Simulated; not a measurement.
Method: DFT PBE, scalar-relativistic, plane waves, PAW. Settings: cutoff 420 eV, Γ-centred meshes spaced at most about 0.3 Å⁻¹, and about 0.25 Å⁻¹ or finer for metals (2π included), Gaussian smearing. No spin polarisation.

All energies are static (0 K, no zero-point motion).

Two relaxed structures of Hf₂TaO₃:

A.

Space group P-4m2 (No. 115). a = 3.010 Å, b = 3.010 Å, c = 8.822 Å, α = 90.00°, β = 90.00°, γ = 90.00°
```tsv
atom	site	symmetry	x	y	z
Hf	2g	2mm.	0.5000	0.0000	0.6694
Ta	1b	-4m2	0.5000	0.5000	0.0000
O	2g	2mm.	0.5000	0.0000	0.4083
O	1a	-4m2	0.0000	0.0000	0.0000
```

B.

Space group P4mm (No. 99). a = 3.008 Å, b = 3.008 Å, c = 8.574 Å, α = 90.00°, β = 90.00°, γ = 90.00°
```tsv
atom	site	symmetry	x	y	z
Hf	1a	4mm	0.0000	0.0000	0.9540
Hf	1b	4mm	0.5000	0.5000	0.5862
Ta	1b	4mm	0.5000	0.5000	0.2580
O	1a	4mm	0.0000	0.0000	0.6489
O	1a	4mm	0.0000	0.0000	0.2017
O	1b	4mm	0.5000	0.5000	0.8511
```

Question: Which form is favoured at zero pressure, and by what margin per atom?

Answer: B is lower, by 204 meV/atom. A has space group P-4m2 (No. 115), 13.3 Å³/atom and no gap on its mesh; B has space group P4mm (No. 99), 12.9 Å³/atom and no gap. Counting O atoms around Hf and Ta (those within 1.25 times the shortest such distance or 1.15 times the sum of covalent radii, 1.27 where that leaves under three; a plus sign parts nearer from farther groups; a slash parts the counts of unlike sites), A has Hf 5, Ta 4 and B has Hf 5/5+1, Ta 4. The denser one is the lower, and pressure would at first widen the difference. In A, Hf has 5 O at 2.24–2.30 Å, 4 Hf at 3.01 Å, 2 O at 3.28 Å and 2 Ta at 3.28 Å; Ta has 4 O at 2.13 Å, 4 Ta at 3.01 Å and 4 Hf at 3.28 Å; O on a site of symmetry 2mm is surrounded by 5 Hf at 2.24–2.30 Å; 1 more site not described. In B, Hf on its first site has 1 O at 2.12 Å, 4 O at 2.30 Å, 1 O at 2.62 Å, 4 Hf at 3.01 Å and 4 Ta at 3.36 Å; Ta is surrounded by 4 O at 2.18 Å, 1 Hf at 2.81 Å, 4 Ta at 3.01 Å and 4 Hf at 3.36 Å; O on its first site is surrounded by 4 Hf at 2.19 Å and 1 Hf at 2.62 Å; 3 more sites not described. Both come from invented guesses.

Spin–orbit coupling, which can matter for Hf and Ta, is left out. In P-4m2, P4mm an odd number of electrons in the primitive cell allows no gap without spin; a larger cell or a magnetic state could open one. A magnetic state wasn't ruled out in cells without spin, among them P-4m2, P4mm. Cells relaxed within their symmetry can be saddle points.
